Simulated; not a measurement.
Level of theory: DFT PBE, scalar-relativistic, plane waves, PAW. Cutoff 420 eV, Γ-centred meshes of about 0.25 Å⁻¹ or finer for metals and 0.3 Å⁻¹ for insulators (2π included), Gaussian smearing. No spin polarisation.

Relaxed structures of Cd2Se3, with energies over the first row. Coordination counts Se atoms around Cd (those within 1.25 times the shortest such distance or 1.15 times the sum of covalent radii, 1.27 where that leaves under three; a slash parts the counts of unlike sites).

```
#                    form                 sites  V (Å³/atom)  coordination  ΔE (meV/atom)
1                    R-3m      Cd 6c; Se 6c, 3b         26.0          Cd 6              0
2  tetradymite type, R-3m      Cd 6c; Se 6c, 3a         23.8          Cd 6            150
3                   P-6m2  Cd 1a, 1d; Se 2i, 1b         30.8        Cd 3/6            176
4                   P-3m1      Cd 2d; Se 2d, 1a         24.3          Cd 6            177
5                   Pn-3m          Cd 4b; Se 6d         28.3          Cd 6            221
```

A further structure, relaxed alike:

```xyz
5
Lattice="4.4593 0.0000 0.0000 -2.2296 3.8618 0.0000 0.0000 0.0000 9.4370" Properties=species:S:1:pos:R:3 pbc="T T T"
Cd    0.0000    2.5746    0.8658
Cd    0.0000    0.0000    4.3461
Se    0.0000    2.5746    3.5851
Se    0.0000    0.0000    9.4282
Se    0.0000    0.0000    7.0753
```

Task: Place it among the others.

Result: It falls between rows 4 and 5, 202 meV/atom above row 1, with space group P3m1 (No. 156) and 32.5 Å³/atom. Counting Se atoms around Cd, this cell has Cd 4 and row 1 has Cd 6. This cell and row 1 both hold Se–Se pairs. Cd on its first site has 4 Se at 2.72 Å; Cd on its second site is surrounded by 4 Se at 2.68–2.73 Å; around Se on its first site lie 4 Cd at 2.68–2.72 Å; Se on its second site has 1 Se at 2.35 Å and 3 Cd at 2.72 Å; 1 more site not described.

For metals, differences of a few meV/atom aren't resolved. Weakly bound directions are ill-defined at this level, which has no dispersion term (R-3m at 23.8 Å³/atom, P-6m2, P-3m1), and this can change margins and order among such cells. Cells relaxed within their symmetry can be saddle points.

Run times: 6 of the runs behind this (PBE cell relaxation; inputs of 5 to 10 atoms) needed 2 to 7.5 min of wall time each (median 5.1 min), on one thread of Arm Neoverse V2. Launch command: `dft run input.yaml --threads 1 --pin off --max-ram 2560MiB --backend cpu --events-out ev --progress --plain --runs-dir out`. The hosts were shared, so the times are rough. The program was a development build.
